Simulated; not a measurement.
Free-standing sheet of TiO2 (a trial structure of the 1T type), cell area 7.675 Å²:

```yaml
crystal:
  lattice:
    - [2.97687, 0.00000, 0.00000]
    - [-1.48844, 2.57805, 0.00000]
    - [0.00000, 0.00000, 32.00000]
  periodic: [true, true, false]
  atoms:
    - { symbol: Ti, position: [0.00000, 0.00000, 0.50000] }
    - { symbol: O, position: [0.33333, 0.66667, 0.53028] }
    - { symbol: O, position: [0.66667, 0.33333, 0.46972] }
```

Method: DFT PBE+D3(BJ), scalar-relativistic, plane waves, PAW. Plane waves to 420 eV, a k mesh through Γ of 12×12×1 on the computed 3-atom cell and Gaussian smearing (0.02 eV); no spin polarisation. No periodic images along c.

In an external field along +c, atoms held, its energy changes by -2.558 meV a cell at +0.2 V/Å and by -2.558 meV at −0.2 V/Å.

Question: What dipole and polarisability along c does the sheet have?

Answer: ΔE = −pF − αF²/2. The odd part gives p = −[ΔE(+F) − ΔE(−F)]/(2F) = 0.0000 e·Å a cell (none within the accuracy). The even part gives α = −[ΔE(+F) + ΔE(−F)]/F² = 0.1279 e·Å²/V.

Question: What thickness does that polarisability stand for?

Answer: α/(ε0·A) = 0.1279 × 180.95/7.675 = 3.02 Å. For a slab of thickness t and dielectric constant ε this equals t(1 − 1/ε), so it is the thickness over which the sheet would screen the field wholly.

Question: Predict the energy change at +0.35 V/Å.

Answer: −p·0.35 − α·0.35²/2 = -7.83 meV; the calculation gives -7.83 meV, so the response is still linear.

Wall time of the runs with 3 atoms in the input: PBE+D3(BJ) cell relaxation, 5 s on 2 threads of Intel Xeon 6975P-C (Granite Rapids); PBE+D3(BJ) single point (3 runs), 7.6 to 8.1 s each on 2 threads of Arm Neoverse V2. Launch command: `dft run input.yaml --threads 2 --pin off --max-ram 5120MiB --backend cpu --events-out ev --progress --plain --runs-dir out`. Each time covers all that its run computed. The hosts were shared with other jobs. The program was a development build.
